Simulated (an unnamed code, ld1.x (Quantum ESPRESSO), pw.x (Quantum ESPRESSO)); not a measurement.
Equation-of-state test of one TM potential (Si (Z = 14))

```json
{
  "Element": "silicon (Si)",
  "Generator": "ld1.x (Quantum ESPRESSO) 7.5",
  "Type": "norm-conserving Troullier–Martins (Kleinman–Bylander form)",
  "Functional": "LDA (PW92)",
  "Relativity": "scalar-relativistic",
  "Frozen core": "[Ne]",
  "Valence charge": "4",
  "Reference configuration": "3s2 3p2",
  "Partial waves": "3p (bound): rc 1.45 bohr; 3d channel at -0.05 Ry: rc 1.30 bohr; 3s (bound): rc 1.30 bohr",
  "Local potential": "the s channel",
  "Core correction": "Bessel-smoothed model core inside 1.00 bohr"
}
```

Crystal test: fcc Si in pw.x 7.5, no spin, 15³ k-points, Fermi–Dirac smearing 0.01 Ry, cutoffs 120/480 Ry. The reference is all-electron LAPW (unnamed code) with the same functional, mesh and smearing; V0 and B0 come from Birch–Murnaghan fits to the pressures at five volumes. Errors are pseudo minus all-electron; Δ is the rms difference of the E(V) curves that follow from these fits, minima aligned, over ±6 % about the mean V0. Mesh and smearing are coarse, so the numbers serve the comparison and aren't converged zero-temperature values; the lattice is a test structure that the element need not adopt.

All-electron: a0 = 3.818 Å (V0 = 13.92 Å³/atom), B0 = 90.0 GPa.

Task: How far does the potential miss the all-electron equation of state?

Result: mean pressure error (GPa): -1.04; a0 (Å): 3.804; a0 error (%): -0.38; B0 error (%): +1.6; Δ (meV/atom): 3.1.

| V (Å³/atom) | P all-electron (GPa) | P pseudo (GPa) |
| --- | --- | --- |
| 13.158 | 5.68 | 4.49 |
| 13.504 | 2.89 | 1.78 |
| 13.850 | 0.45 | -0.59 |
| 14.196 | -1.71 | -2.68 |
| 14.543 | -3.61 | -4.51 |

Task: At the middle volume, how do free energy and pressure move when the wave cutoff is lowered (ecutrho kept at four times it)?

Result:

```
cutoff (Ry)  shift of F (meV/atom)  shift of P (GPa)
         54                  +70.6             -0.70
         72                  +35.8             -1.21
         96                   +2.3             -0.04
```

Input at the middle volume:

```
&control
  calculation='scf', prefix='x', pseudo_dir='./', outdir='./tmp', tstress=.true., disk_io='none'
/
&system
  ibrav=0, nat=1, ntyp=1, ecutwfc=120, ecutrho=480, nbnd=9,
  occupations='smearing', smearing='fd', degauss=0.01
/
&electrons
  conv_thr=1e-09, mixing_beta=0.4, electron_maxstep=70
/
ATOMIC_SPECIES
Si 1.0 Si.UPF
CELL_PARAMETERS angstrom
  0.00000000 1.90607474 1.90607474
  1.90607474 0.00000000 1.90607474
  1.90607474 1.90607474 0.00000000
ATOMIC_POSITIONS crystal
Si 0.0000 0.0000 0.0000
K_POINTS automatic
15 15 15 0 0 0
```

```bash
pw.x < Si.scf.in > Si.scf.out
```

Lines of the output:

```
Message from routine setup:
     using ibrav=0 with symmetry is DISCOURAGED, use correct ibrav instead
     lattice parameter (alat)  =       5.0939  a.u.
     unit-cell volume          =      93.4644 (a.u.)^3
     number of electrons       =         4.00
     number of Kohn-Sham states=            9
     kinetic-energy cutoff     =     120.0000  Ry
     charge density cutoff     =     480.0000  Ry
     scf convergence threshold =      1.0E-09
     Exchange-correlation= PW
     number of k points=   120  Fermi-Dirac smearing, width (Ry)=  0.0100
     iteration #  1     ecut=   120.00 Ry     beta= 0.40
     total energy              =     -17.77955840 Ry
     estimated scf accuracy    <       0.00484097 Ry
     iteration #  2     ecut=   120.00 Ry     beta= 0.40
     total energy              =     -17.77890503 Ry
     estimated scf accuracy    <       0.00135595 Ry
     iteration #  3     ecut=   120.00 Ry     beta= 0.40
     total energy              =     -17.77902486 Ry
     estimated scf accuracy    <       0.00000638 Ry
     iteration #  4     ecut=   120.00 Ry     beta= 0.40
     total energy              =     -17.77903085 Ry
     estimated scf accuracy    <       0.00000014 Ry
     iteration #  5     ecut=   120.00 Ry     beta= 0.40
     total energy              =     -17.77903089 Ry
     estimated scf accuracy    <       0.00000006 Ry
     iteration #  6     ecut=   120.00 Ry     beta= 0.40
     the Fermi energy is    11.1157 ev
!    total energy              =     -17.77903089 Ry
     estimated scf accuracy    <          1.4E-10 Ry
     smearing contrib. (-TS)   =      -0.00196790 Ry
     The total energy is F=E-TS. E is the sum of the following terms:
     one-electron contribution =       5.00109060 Ry
     hartree contribution      =       0.02714505 Ry
     xc contribution           =     -12.62225817 Ry
     ewald contribution        =     -10.18304046 Ry
     convergence has been achieved in   6 iterations
          total   stress  (Ry/bohr**3)                   (kbar)     P=       -5.90
     Message from routine punch:
     Nothing written, as per user request (disk_io='none')
```

The run at the middle volume (120 k-points, 6 iterations) took about 22 s on one core of a shared host (Neoverse-V2, 96 threads, 742 GiB, load 67).
